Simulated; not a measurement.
## Ligand exchange: CHF3 + Si(SiH3)F3 → SiH3(CF3) + SiHF3

Species: CHF3 (trifluoromethane) `FC(F)F`, singlet; Si(SiH3)F3, singlet; SiH3(CF3), singlet; SiHF3 `F[SiH](F)F`, singlet. The partners trade H for SiH3: C–H and Si–SiH3 bonds give way to C–SiH3 and Si–H.

Shapes, held fixed at every level: PBE0-D4/def2-TZVP. Programs: an electronic-structure code. The zero-point and thermal change to 298 K, harmonic and unscaled (PBE0-D4/def2-TZVP), is -8.8 kJ/mol.

| level | kind | ΔH(298 K) (kJ/mol) | less CCSD(T)/CBS estimate | core time (sum over the molecules) |
| --- | --- | --- | --- | --- |
| PBE0-D4/def2-TZVPP | global hybrid | +27.1 | +12.6 | 28 s |
| r2SCAN0-D4/def2-TZVPP | global hybrid | +20.3 | +5.8 | 51 s |
| wB97X-V/def2-TZVPP | range-separated hybrid | +16.7 | +2.2 | 74 s |
| B2PLYP/def2-TZVPP | double hybrid | +14.3 | -0.2 | 52 s |
| MP2/def2-TZVPP | perturbation theory | +13.2 | -1.3 | – |
| CCSD/def2-SVP | coupled cluster or CI | +17.4 | +2.9 | – |
| CCSD(T)/def2-TZVPP | coupled cluster or CI | +16.8 | +2.3 | 15 min |
| CCSD(T)/CBS estimate | coupled cluster or CI | +14.5 | 0.0 | 18 min |

The highest level, CCSD(T)/CBS estimate, gives ΔH(298 K) = +14.5 kJ/mol; the levels span +13.2 to +27.1. The column of differences is taken from that level and isn't an error. No measured value is set beside it here. The CBS estimate extrapolates MP2 from def2-TZVPP and def2-QZVPP and adds CCSD(T) − MP2 in the triple-zeta set, cores frozen. Core time is wall time times threads, on shared x86 and Arm servers, and rough.

The exchange is endothermic at every level, so enthalpy favours keeping hydrogen on carbon and SiH3 on the fluorinated silicon. The reaction gives up a strong C–H bond, and the new Si–C bond probably compensates poorly: fluorine leaves the CF3 carbon electron-poor, which weakens the polar attraction that normally strengthens a bond between carbon and electropositive silicon. The thermal term of -8.8 kJ/mol works against this preference, as expected when stiff C–H stretching and bending modes are replaced by softer Si–H ones.

All three hybrids without perturbative correlation lie above the best estimate, PBE0 by far the most, perhaps because they balance the C–H/Si–H and Si–Si/Si–C bond changes unevenly. The closeness of MP2 is partly fortuitous: enlarging the basis lowers the reaction enthalpy, whereas higher-order correlation raises it, so the two omissions largely cancel. B2PLYP's near-coincidence with the reference likewise doesn't establish general accuracy for such exchanges. Nothing here bears on the barrier, and hence on whether the ligands would exchange at a useful rate.

Run times: 28 of the runs behind this (inputs of 5 to 8 atoms) took 0.5 s to 2.3 min of wall time each (median 3.6 s), on 2 to 4 threads of Arm Neoverse V2 (where recorded). For example: PBE0-D4/def2-TZVPP single point (4 runs), 0.65 to 3.5 s each; CCSD(T)/def2-SVP single point (4 runs), 0.5 to 4.4 s each; r2SCAN0-D4/def2-TZVPP single point (4 runs), 1.3 to 6.5 s each; wB97X-V/def2-TZVPP single point (4 runs), 1.8 to 9 s each; CCSD(T)/def2-TZVPP single point (4 runs), 4.3 s to 2.3 min each; PBE0-D4/def2-TZVP vibrational analysis (4 runs), 11 s to 2.1 min each. The times give a sense of scale, and aren't a controlled comparison. Some hosts were shared, so the times are rough. The program was a development build.
